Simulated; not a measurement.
Here is an unrelaxed guess for BiSb2Se.

Space group P4/mmm (No. 123). a = 4.347 Å, b = 4.347 Å, c = 6.059 Å, α = 90.00°, β = 90.00°, γ = 90.00°
```json
{"atom": "Sb", "site": "1d", "symmetry": "4/mmm", "x": "0.5000", "y": "0.5000", "z": "0.5000"}
{"atom": "Sb", "site": "1a", "symmetry": "4/mmm", "x": "0.0000", "y": "0.0000", "z": "0.0000"}
{"atom": "Bi", "site": "1c", "symmetry": "4/mmm", "x": "0.5000", "y": "0.5000", "z": "0.0000"}
{"atom": "Se", "site": "1b", "symmetry": "4/mmm", "x": "0.0000", "y": "0.0000", "z": "0.5000"}
```

Theory: DFT PBE, scalar-relativistic, plane waves, PAW. Plane waves to 420 eV, a k mesh through Γ of 4×4×4 on the computed 4-atom cell and Gaussian smearing (0.10 eV); no spin polarisation.

The zero of energy is the elements' standard structures at the same level; no fitted shifts are applied.

Problem. Estimate its pressure, forces and energy as it stands.

Solution. The pressure is 2.6 GPa (the mean over three directions, positive in compression), the largest force is 0.00 eV/Å (symmetry fixes the atoms), and the energy is +0.05 eV/atom against the elements. The shortest distance is 3.03 Å.

Problem. How much does it gain on relaxing, and where does it end?

Solution. Relaxing gains under 0.1 eV/atom (the start's value is from the coarse mesh, so the gain is rough) in 5 ionic steps and ends at +0.05 eV/atom on the finer mesh. The symmetry stays P4/mmm (No. 123). The volume per atom grows by 5.3 %, from 28.6 to 30.1 Å³. The shortest distance goes from 3.03 Å (Bi–Sb and Sb–Se) to 3.11 Å (Bi–Sb and Sb–Se). Conventional cell: a = 4.395 Å, c = 6.240 Å. Around Sb on its first site lie 4 Se at 3.11 Å and 2 Bi at 3.12 Å; Bi has 6 Sb at 3.11–3.12 Å; Se is surrounded by 6 Sb at 3.11–3.12 Å; 1 more site not described.

The last run used a 10×10×8 mesh (in the run's order of axes) for its 4-atom cell and Gaussian smearing of 0.10 eV. These runs have no spin–orbit coupling, which can matter for Bi and Sb. An odd number of electrons in the primitive cell allows no gap without spin; a larger cell or a magnetic state could open one. The cell is a metal run without spin; a magnetic state may lie lower. The reference form of Se is held partly by dispersion forces, which this level lacks. The relaxation can't lower the symmetry of the start. Symmetry constrained the relaxation, so the result can be a saddle point.

Wall times with 4 atoms in the input, where recorded: PBE single point, 8.5 s; PBE cell relaxation, 4.1 min. They ran on one thread of Intel Xeon at 2.5 GHz (Skylake/Cascade Lake). Launch command: `dft run input.yaml --threads 1 --pin off --max-ram 2560MiB --backend cpu --events-out ev --progress --plain --runs-dir out`. Each time covers all that its run computed. The hosts were shared, and the program was a development build.
